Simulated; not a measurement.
Theory: DFT PBE, scalar-relativistic, plane waves, PAW. All cells share a 420 eV cutoff and Γ-centred k meshes spaced at most about 0.3 Å⁻¹ (about 0.25 or finer for metals, 2π included). No spin polarisation in the final relaxations.

These are static total energies at zero pressure.

Two forms of Zr3TiN4 were relaxed alike.

A.

Space group Pm-3m (No. 221). a = 4.527 Å, b = 4.527 Å, c = 4.527 Å, α = 90.00°, β = 90.00°, γ = 90.00°
| atom | site | symmetry | x | y | z |
| --- | --- | --- | --- | --- | --- |
| Zr | 3d | 4/mm.m | 0.0000 | 0.0000 | 0.5000 |
| Ti | 1b | m-3m | 0.5000 | 0.5000 | 0.5000 |
| N | 3c | 4/mm.m | 0.5000 | 0.5000 | 0.0000 |
| N | 1a | m-3m | 0.0000 | 0.0000 | 0.0000 |

B.

Space group P4/mmm (No. 123). a = 3.204 Å, b = 3.204 Å, c = 9.033 Å, α = 90.00°, β = 90.00°, γ = 90.00°
```csv
atom,site,symmetry,x,y,z
Zr,1a,4/mmm,0.0000,0.0000,0.0000
Zr,2h,4mm,0.5000,0.5000,0.2584
Ti,1b,4/mmm,0.0000,0.0000,0.5000
N,2g,4mm,0.0000,0.0000,0.2573
N,1d,4/mmm,0.5000,0.5000,0.5000
N,1c,4/mmm,0.5000,0.5000,0.0000
```

Problem. Which arrangement of the elements on these sites is preferred, and by what margin?

Solution. B is lower, by 7 meV/atom. The two share one framework of sites and differ in which element sits where. A has Zr and Ti ordered on rock salt sites, space group Pm-3m (No. 221), 11.6 Å³/atom and no gap on its mesh; B has Zr and Ti ordered on rock salt sites, space group P4/mmm (No. 123), 11.6 Å³/atom and no gap. Counting N atoms around Ti and Zr (those within 1.25 times the shortest such distance or 1.15 times the sum of covalent radii), A and B both have Zr 6, Ti 6. In A, around Zr lie 6 N at 2.26 Å, 4 Ti at 3.20 Å and 8 Zr at 3.20 Å; Ti is surrounded by 6 N at 2.26 Å and 12 Zr at 3.20 Å; N on a site of symmetry 4/mmm has 2 Ti at 2.26 Å and 4 Zr at 2.26 Å; 1 more site not described. In B, Zr on a site of symmetry 4/mmm is surrounded by 6 N at 2.27–2.32 Å and 12 Zr at 3.20–3.25 Å; Ti has 6 N at 2.19–2.27 Å and 8 Zr at 3.15 Å; N on a site of symmetry 4mm has 1 Ti at 2.19 Å and 5 Zr at 2.27–2.32 Å; 3 more sites not described. Both come from invented guesses.

For metals, differences of a few meV/atom aren't resolved. Cells relaxed within their symmetry can be saddle points.

Run times: of two of the runs behind this (PBE cell relaxation; inputs of 8 atoms), the shorter took 20 s of wall time and the longer 59 s, on one thread of Intel Xeon Gold 6455B (Sapphire Rapids). Launch command: `dft run input.yaml --threads 1 --pin off --max-ram 2560MiB --backend cpu --events-out ev --progress --plain --runs-dir out`. The hosts were shared, so the times are rough. The program was a development build.
